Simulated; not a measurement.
Runs of the program on CrTe. The structure is cubic, space group Pm-3m (No. 221). Conventional cell: a = 3.559 Å, b = 3.559 Å, c = 3.559 Å, α = 90.00°, β = 90.00°, γ = 90.00°. Cr (site symmetry m-3m) has 8 Te at 3.08 Å as nearest neighbours. Te (site symmetry m-3m) has 8 Cr at 3.08 Å as nearest neighbours. The cell comes from a database or a generator and needn't be the stable form of this composition.

```csv
task,level,U,cell,hubbard projectors,double counting,gap on the mesh (eV),pressure (GPa),moment (μB)
density of states,LDA,-,as given,-,-,none,-7.8,3.85
density of states,LDA+U,Cr d U = 4 eV,as given,ortho-atomic (the default),fll (the default),none,-1.0,4.18
density of states,LDA+U,Cr d U = 3 eV,as given,ortho-atomic (the default),fll (the default),none,-2.4,4.12
density of states,LDA+U,Cr d U = 2 eV,as given,ortho-atomic (the default),fll (the default),none,(c),4.08
density of states,LDA+U,Cr d U = 8 eV,as given,ortho-atomic (the default),fll (the default),none,3.5,4.43
density of states,LDA+U,Cr d U = 6 eV,as given,ortho-atomic (the default),fll (the default),none,1.4,(b)
density of states,LDA+U,Cr d U = 5 eV,as given,ortho-atomic (the default),fll (the default),none,(d),(a)
relaxation of cell and atoms,PBE+D4,-,relaxed,-,-,none,0.0,3.73
```

Alike in all rows: potentials or basis built-in PAW; spin collinear, ferromagnetic start; k mesh 6 × 6 × 6; cutoff (eV) 420; smearing fermi-dirac 0.05 eV.

Estimate the missing entries.

(a) 4.23; (b) 4.28; (c) -4.0; (d) 0.2.

Caveats: a cell with one magnetic atom can't hold antiferromagnetic order, which such compounds often take; the PAW data sets come from PBE, with cores solved anew for the run's functional, which leaves a small shift of forces and pressure (some runs); the density of states is complete only up to the lowest level of the last band computed (some runs); the magnetic or orbital state may not be the lowest (some runs); the U is typed as a test and isn't derived for this compound (some runs); the plane-wave basis is chosen anew once the cell has moved, so the energies of steps on either side of that aren't comparable (some runs); pairwise dispersion overbinds metals, which lowers pressure and volume (some runs).

A k mesh can miss the band edges, and the runs leave out spin-orbit coupling on Te.

A gap of «none» marks a metal or a gap under the smearing width.

Timing: 8 timed runs behind this (inputs of 2 atoms) took 1.9 to 6.1 s of wall time each (median 2.6 s), on 2 threads of Arm Neoverse V2. Of these: PBE+D4 cell relaxation, 6.1 s. Launch command: `dft run input.yaml --threads 2 --pin off --max-ram 5632MiB --backend cpu --events-out ev --progress --plain --runs-dir out`. The hosts were shared, so the times are rough. The program was a development build.
